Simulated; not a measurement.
The calculation used DFT PBE, scalar-relativistic, plane waves, PAW. All cells share a 420 eV cutoff and Γ-centred k meshes spaced at most about 0.3 Å⁻¹ (about 0.25 or finer for metals, 2π included). No spin polarisation in the final relaxations.

Each of these unrelaxed guesses is relaxed in cell and atoms within its symmetry. A guess keeps its type if space group and coordination stay and the shape of the cell changes little (axis ratios within about 15 %, angles within 6°); the volume may change.

1. ScAl2Sb2As

```
CELL_PARAMETERS angstrom
3.25105 -5.48883 0.00000
3.25105 5.48883 0.00000
0.00000 0.00000 3.47566
ATOMIC_POSITIONS crystal
Sc 0.00000 0.00000 0.00000
Al 0.50000 0.00000 0.50000
Al 0.00000 0.50000 0.50000
Sb 0.67171 0.32829 0.00000
Sb 0.32829 0.67171 0.00000
As 0.50000 0.50000 0.50000
```

2. RbSiPb

```
CELL_PARAMETERS angstrom
4.63003 0.00000 0.00000
-2.31502 4.00972 0.00000
0.00000 0.00000 5.43117
ATOMIC_POSITIONS crystal
Rb 0.66667 0.33333 0.00000
Si 0.33333 0.66667 0.50000
Pb 0.00000 0.00000 0.50000
```

**Question.** Which keep their type?

**Answer.** Guess 2 keeps its type.

```
guess  kept  start group  end group  V start (Å³/atom)  V end  b/a and c/a, end over start  nearest neighbours start  nearest neighbours end
    1    no         Cmmm       Cmmm               20.7   26.0                   0.73, 0.98   Al 4, As 4, Sb 6, Sc 20  Al 6, As 8, Sb 7, Sc 2
    2   yes        P-6m2      P-6m2               33.6   38.0                   1.00, 1.03         Pb 3, Rb 12, Si 3       Pb 3, Rb 12, Si 3
```

Neighbours count within 15 % of an atom's shortest distance; end groups are read at 0.02 Å (0.05 Å in metals).

Spin–orbit coupling, which can matter for Pb and Sb, is left out. A magnetic state wasn't ruled out in cells without spin, among them RbSiPb P-6m2. Cells relaxed within their symmetry can be saddle points.

Timing: of two of the runs behind this (PBE cell relaxation; inputs of 3 to 6 atoms), the shorter took 50 s of wall time and the longer 89 s, on one thread of AMD EPYC 7R13 (Zen 3) or Intel Xeon Gold 6455B (Sapphire Rapids). Launch command: `dft run input.yaml --threads 1 --pin off --max-ram 2560MiB --backend cpu --events-out ev --progress --plain --runs-dir out`. The hosts were shared, so the times are rough. The program was a development build.
